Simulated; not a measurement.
A simulated pattern of a form of SiO. Kinematic powder pattern with Cu Kα radiation (1.5418 Å), neutral-atom form factors and the Lorentz–polarisation factor, no thermal motion; peaks from 8° to 90° over 1 % of the strongest.

```tsv
2θ (°)	d (Å)	I (%)
21.65	4.104	77
26.03	3.423	100
27.88	3.200	2.4
33.51	2.675	2.9
39.65	2.273	38
44.13	2.052	11
44.74	2.026	18
45.78	1.982	1.2
48.20	1.888	2.1
50.22	1.817	14
53.34	1.718	5.6
57.03	1.615	1.8
59.98	1.542	24
64.05	1.454	8.9
64.65	1.442	5.7
65.05	1.434	3.4
68.31	1.373	6.3
70.41	1.337	3.9
71.38	1.321	3.7
72.09	1.310	4.6
76.48	1.246	6.0
76.52	1.245	3.0
79.01	1.212	5.0
84.86	1.143	1.7
85.41	1.137	6.6
87.38	1.116	4.2
89.90	1.091	1.4
```

The cell is a computed one, relaxed with DFT PBE, scalar-relativistic, plane waves, PAW, from a structure search; it needn't be the ground state.

Problem. Give the space group, the cell and the sites.

Solution. Space group Imma (No. 74), orthorhombic, a = 4.052 Å, b = 5.349 Å, c = 6.401 Å. Si has 2 O at 1.65 Å and 2 Si at 2.39 Å; O has 2 Si at 1.65 Å.

```cif
data_structure
_symmetry_space_group_name_H-M 'Imma'
_symmetry_Int_Tables_number 74
_cell_length_a 4.0515
_cell_length_b 5.3489
_cell_length_c 6.4009
_cell_angle_alpha 90.000
_cell_angle_beta 90.000
_cell_angle_gamma 90.000
_cell_volume 138.72
loop_
_atom_site_label
_atom_site_type_symbol
_atom_site_symmetry_multiplicity
_atom_site_Wyckoff_symbol
_atom_site_fract_x
_atom_site_fract_y
_atom_site_fract_z
_atom_site_occupancy
Si1 Si 4 e 0.00000 0.25000 0.34946 1
O1 O 4 b 0.00000 0.00000 0.50000 1
```

This is the computed cell; others can give like lines.

Timing: one of the runs behind this, the PBE cell relaxation (4 atoms in its input), took 1.7 min (wall time) on one thread of Arm Neoverse V2, with a peak memory of 0.52 GiB. The command was `dft run input.yaml --threads 1 --pin off --max-ram 2560MiB --backend cpu --events-out ev --progress --plain --runs-dir out`. The host was shared with other jobs. The program was a development build.
